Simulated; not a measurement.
## Harmonic thermodynamics of Al3Cu2

The calculation used DFT PBE, scalar-relativistic, plane waves, PAW. Plane waves to 420 eV; Γ-centred k mesh 12×12×8; Fermi-Dirac smearing of 0.15 eV. No spin polarisation. Phonons by linear response, acoustic sum rule imposed.

The cell, relaxed at this level:
```cif
data_structure
_symmetry_space_group_name_H-M 'P-3m1'
_symmetry_Int_Tables_number 164
_cell_length_a 4.1449
_cell_length_b 4.1449
_cell_length_c 5.0472
_cell_angle_alpha 90.000
_cell_angle_beta 90.000
_cell_angle_gamma 120.000
_cell_volume 75.10
loop_
_atom_site_label
_atom_site_type_symbol
_atom_site_symmetry_multiplicity
_atom_site_Wyckoff_symbol
_atom_site_fract_x
_atom_site_fract_y
_atom_site_fract_z
_atom_site_occupancy
Al1 Al 1 a 0.00000 0.00000 0.00000 1
Al2 Al 2 d 0.33333 0.66667 0.64853 1
Cu1 Cu 2 d 0.33333 0.66667 0.15926 1
```

The structure comes from a generated guess, relaxed at this level; another structure or a mixture of phases may lie lower. In a metal, frequencies and elastic constants depend on the k mesh and the smearing, soft modes and shear constants most. The q mesh is coarse, so values between its points are rough.

Force constants from linear response on a 2×2×1 q mesh, interpolated to a fine mesh.

Phonon density of states, in bins of 5 cm⁻¹:
(bin centre (cm⁻¹), share of modes (%)): (2.5, 0.0), (7.5, 0.0), (12.5, 0.0), (17.5, 0.1), (22.5, 0.1), (27.5, 0.2), (32.5, 0.2), (37.5, 0.4), (42.5, 0.4), (47.5, 0.4), (52.5, 0.5), (57.5, 0.6), (62.5, 0.7), (67.5, 0.8), (72.5, 0.9), (77.5, 1.1), (82.5, 1.4), (87.5, 1.8), (92.5, 1.3), (97.5, 1.1), (102.5, 1.7), (107.5, 1.8), (112.5, 3.3), (117.5, 5.6), (122.5, 3.0), (127.5, 2.9), (132.5, 2.6), (137.5, 1.7), (142.5, 1.0), (147.5, 0.8), (152.5, 1.2), (157.5, 1.2), (162.5, 1.9), (167.5, 3.8), (172.5, 2.1), (177.5, 0.5), (182.5, 0.6), (187.5, 1.4), (192.5, 3.1), (197.5, 2.5), (202.5, 2.1), (207.5, 1.9), (212.5, 1.3), (217.5, 0.5), (222.5, 0.5), (227.5, 0.6), (232.5, 0.7), (237.5, 1.0), (242.5, 1.3), (247.5, 1.4), (252.5, 1.8), (257.5, 2.2), (262.5, 1.5), (267.5, 1.0), (272.5, 0.8), (277.5, 0.5), (282.5, 0.0), (287.5, 0.0), (292.5, 0.0), (297.5, 0.0), (302.5, 0.1), (307.5, 3.4), (312.5, 6.1), (317.5, 5.9), (322.5, 1.8), (327.5, 1.7), (332.5, 1.0), (337.5, 2.1), (342.5, 3.5), (347.5, 1.0)

Q: What is the zero-point energy per atom?

A: 37.5 meV.

Q: How large are the vibrational entropy and heat capacity at 300 K?

A: S = 3.59 k_B and C_V = 2.74 k_B per atom, 91 % of the Dulong–Petit value.

Q: Tabulate them against temperature.

A:
```tsv
T (K)	F_vib (meV/atom)	S (k_B/atom)	C_V (k_B/atom)
100	34.2	1.08	1.62
200	18.3	2.53	2.48
300	-8.3	3.59	2.74
400	-42.9	4.40	2.85
500	-83.7	5.04	2.90
600	-129.5	5.57	2.93
700	-179.5	6.03	2.95
800	-233.2	6.42	2.96
900	-290.0	6.77	2.97
1000	-349.7	7.08	2.97
```

Time and hardware: the PBE phonon run behind this took 18 min on one thread of Arm Neoverse V2, with a peak memory of 1.7 GiB. Launch command: `dft run input.yaml --threads 1 --pin off --max-ram 2560MiB --backend cpu --events-out ev --progress --plain --runs-dir out`. The host was shared with other jobs. The program was a development build.
